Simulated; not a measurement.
# GaSb: a single-point run

Wanted: a converged single-point run for GaSb, and a check of what comes out. The structure is shown as the input types it. The cell is built on a prototype (NiAs type) and needn't be the phase found in nature.

Method: density functional or hybrid calculation with the settings of its input, plane waves (as first typed).

2 further runs of the same task are left out: 2 that didn't finish.

## Step 1: The starting structure

It takes space group P6_3/mmc (No. 194, hexagonal). Conventional cell: a = 3.981 Å, b = 3.981 Å, c = 6.948 Å, α = 90.00°, β = 90.00°, γ = 120.00°. Around Ga (site symmetry -3m) lie 6 Sb at 2.88 Å. Sb (site symmetry -6m2) has 6 Ga at 2.88 Å as nearest neighbours.

Coordinates:

```cif
data_structure
_symmetry_space_group_name_H-M 'P 1'
_symmetry_Int_Tables_number 1
_cell_length_a 3.9814
_cell_length_b 3.9814
_cell_length_c 6.9477
_cell_angle_alpha 90.000
_cell_angle_beta 90.000
_cell_angle_gamma 120.000
_cell_volume 95.38
loop_
_atom_site_label
_atom_site_type_symbol
_atom_site_fract_x
_atom_site_fract_y
_atom_site_fract_z
_atom_site_occupancy
Ga1 Ga 0.00000 0.00000 0.00000 1
Ga2 Ga 0.00000 0.00000 0.50000 1
Sb1 Sb 0.33333 0.66667 0.25000 1
Sb2 Sb 0.66667 0.33333 0.75000 1
```

## Step 2: The run

Input file input.yaml:

```yaml
crystal:
  lattice:
    - [3.9814331323, 0.0, 0.0]
    - [-1.9907165661, 3.448022236, 0.0]
    - [0.0, 0.0, 6.9476513402]
  atoms:
    - { symbol: Ga, position: [0.0, 0.0, 0.0] }
    - { symbol: Ga, position: [0.0, 0.0, 0.5] }
    - { symbol: Sb, position: [0.3333333333, 0.6666666667, 0.25] }
    - { symbol: Sb, position: [0.6666666667, 0.3333333333, 0.75] }
kpoints:
  mp_grid: { grid: [6, 6, 4] }
hamiltonian:
  xc: r2scan
scf:
  occupations: { method: fermi_dirac, width: 0.02 }
  n_extra_bands: 5
  convergence: { dr2_threshold: 0.01 }
  max_iter: 70
output:
  forces: true
  stress: true
  eigenvalues: true
```

Run with:

```console
$ dft run input.yaml --threads 4 --pin off --max-ram 3686MiB --backend cpu --events-out ev --progress --plain --runs-dir out
```

Q: Will this input give a usable result? If not, why, and what should change?

The program finished normally, with warnings (force scf threshold loose, stress scf threshold loose). Its log warns: «scf.convergence.dr2_threshold = 1e-2 eV is looser than this run's default, which is 1e-7 eV or tighter. The error in the forces grows as the threshold's square root ...»

The threshold asked is loose, but the program put off the close and ended at dr2 = 4.0e-7, so little accuracy was lost here.

Run again and compare: delete scf.convergence.dr2_threshold (the default then holds).

Cost: of two timed runs behind this (inputs of 4 atoms), the shorter needed 5.7 s of wall time and the longer 7.1 s, on 4 threads of Arm Neoverse N1. Of these: r2SCAN single point, 7.1 s. The hosts were shared, so the times are rough. The program was a development build.
